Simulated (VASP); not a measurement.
A run of VASP 6.6.1 is set up as follows.

Contents of INCAR:

```
PREC = Accurate
ENCUT = 520
EDIFF = 1E-7
ISMEAR = 0
SIGMA = 0.1
LREAL = False
LASPH = True
NELM = 80
ALGO = Normal
ISIF = 2
LWAVE = False
LCHARG = False
GGA = PE
NBANDS = 17
```

File KPOINTS:

```
Automatic mesh
0
Gamma
  6 6 4
```

The input POSCAR:

```
LiO
1.0
    2.9610000000      0.0000000000      0.0000000000
   -1.4805000000      2.5643012200      0.0000000000
    0.0000000000      0.0000000000      4.8785128900
Li O
2 2
Direct
    0.0000000000      0.0000000000      0.0000000000
    0.0000000000      0.0000000000      0.5000000000
    0.3333333300      0.6666666700      0.7500000000
    0.6666666700      0.3333333300      0.2500000000
```

Potentials or basis: VASP PAW PBE potentials, release 64 (Li_sv, O).

Run with:

```sh
$ cat potpaw_PBE.64/Li_sv/POTCAR potpaw_PBE.64/O/POTCAR > POTCAR
$ mpirun -np 1 vasp_std > vasp.out
```

Question: What does it give for the band gap on the k mesh?

Answer: None (metal or under the smearing width).

Caveat: the k mesh is coarse (spacing up to 0.41 Å⁻¹), so the values aren't converged.

Run time: the PBE single point behind this (4 atoms in its input) took 7.2 s of wall time on one MPI rank of Intel Xeon Platinum 8488C (Sapphire Rapids). The host was shared with other jobs, which can slow a run.
